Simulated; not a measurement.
The calculation used DFT PBE, scalar-relativistic, plane waves, PAW. Settings: cutoff 420 eV, Γ-centred meshes spaced at most about 0.3 Å⁻¹, and about 0.25 Å⁻¹ or finer for metals (2π included), Gaussian smearing. No spin polarisation.

Temperature and zero-point effects are left out.

Two forms of Sc3TiSe were relaxed alike.

A.

Space group Pm-3m (No. 221). a = 5.016 Å, b = 5.016 Å, c = 5.016 Å, α = 90.00°, β = 90.00°, γ = 90.00°
```csv
atom,site,symmetry,x,y,z
Sc,3d,4/mm.m,0.0000,0.0000,0.5000
Ti,1a,m-3m,0.0000,0.0000,0.0000
Se,1b,m-3m,0.5000,0.5000,0.5000
```

B.

Space group Pm-3m (No. 221). a = 4.987 Å, b = 4.987 Å, c = 4.987 Å, α = 90.00°, β = 90.00°, γ = 90.00°
| atom | site | symmetry | x | y | z |
| --- | --- | --- | --- | --- | --- |
| Sc | 3c | 4/mm.m | 0.0000 | 0.5000 | 0.5000 |
| Ti | 1a | m-3m | 0.0000 | 0.0000 | 0.0000 |
| Se | 1b | m-3m | 0.5000 | 0.5000 | 0.5000 |

Question: Which arrangement of the elements on these sites is preferred, and by what margin?

Answer: B is lower, by 0.57 eV/atom. The two share one framework of sites and differ in which element sits where. A has the antiperovskite type, space group Pm-3m (No. 221), 25.2 Å³/atom and no gap on its mesh; B has the antiperovskite type, space group Pm-3m (No. 221), 24.8 Å³/atom and no gap. Counting Sc or Ti atoms around Se (for each partner element, those within 1.25 times its shortest distance or 1.15 times the sum of covalent radii, where it is the nearest in units of that sum or under 1.3; the shortest distance is added where it is long for a bond), A has Se 12 from 3.5 Å and B has Se 6. In A, around Sc lie 2 Ti at 2.51 Å, 4 Se at 3.55 Å and 8 Sc at 3.55 Å; Ti is surrounded by 6 Sc at 2.51 Å; Se is surrounded by 12 Sc at 3.55 Å. In B, Sc is surrounded by 2 Se at 2.49 Å, 4 Ti at 3.53 Å and 8 Sc at 3.53 Å; Ti has 12 Sc at 3.53 Å; Se is surrounded by 6 Sc at 2.49 Å. Both come from invented guesses.
